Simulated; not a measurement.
Computed with DFT PBE, scalar-relativistic, plane waves, PAW. All cells share a 420 eV cutoff and Γ-centred k meshes spaced at most about 0.3 Å⁻¹ (about 0.25 or finer for metals, 2π included). No spin polarisation in the final relaxations.

These are static total energies at zero pressure. All come from trial cells, and lower structures may exist.

Task: Order these relaxed structures of Si2Sb2Se by energy, lowest first, with the energy over the lowest of them.
A.

```
CELL_PARAMETERS angstrom
-2.52124 2.52124 4.45013
2.52124 -2.52124 4.45013
2.52124 2.52124 -4.45013
ATOMIC_POSITIONS crystal
Si 0.36737 0.36737 0.00000
Si 0.63263 0.63263 0.00000
Sb 0.75000 0.25000 0.50000
Sb 0.25000 0.75000 0.50000
Se 0.00000 0.00000 0.00000
```

B.

```
CELL_PARAMETERS angstrom
-1.85185 1.85185 8.04628
1.85185 -1.85185 8.04628
1.85185 1.85185 -8.04628
ATOMIC_POSITIONS crystal
Si 0.75000 0.25000 0.50000
Si 0.25000 0.75000 0.50000
Sb 0.60820 0.60820 0.00000
Sb 0.39180 0.39180 0.00000
Se 0.00000 0.00000 0.00000
```

C.

```
CELL_PARAMETERS angstrom
3.76926 0.00000 0.00000
-1.88463 3.26427 0.00000
0.00000 0.00000 9.23447
ATOMIC_POSITIONS crystal
Si 0.66667 0.33333 0.56559
Si 0.33333 0.66667 0.43441
Sb 0.66667 0.33333 0.22023
Sb 0.33333 0.66667 0.77977
Se 0.00000 0.00000 0.00000
```

D.

```
CELL_PARAMETERS angstrom
4.97781 0.00000 0.00000
-2.48890 4.31091 0.00000
0.00000 0.00000 5.60847
ATOMIC_POSITIONS crystal
Si 0.33333 0.66667 0.00000
Si 0.66667 0.33333 0.00000
Sb 0.33333 0.66667 0.50000
Sb 0.66667 0.33333 0.50000
Se 0.00000 0.00000 0.00000
```

Result: C (0 meV/atom), A (42 meV/atom), B (69 meV/atom), D (109 meV/atom). Forms: C P-3m1; A I4/mmm; B I4/mmm; D P6/mmm. C holds Si–Si nets (shortest 2.49 Å); A holds Si–Si pairs (shortest 2.36 Å); D holds Sb–Sb nets (shortest 2.87 Å) (bonds between like non-metal atoms; other contacts aren't counted). Even the lowest lies +0.22 eV/atom against the elements.

Spin–orbit coupling, which can matter for Sb, is left out. Cells relaxed within their symmetry can be saddle points. Some structure types and database cells were kept out of the candidates from the start, so a known form may be missing.

Time and hardware: 4 of the runs behind this (PBE cell relaxation; inputs of 5 atoms) needed 87 s to 5.3 min of wall time each, on one thread of Arm Neoverse V1. Launch command: `dft run input.yaml --threads 1 --pin off --max-ram 2560MiB --backend cpu --events-out ev --progress --plain --runs-dir out`. The hosts were shared, and the program was a development build.
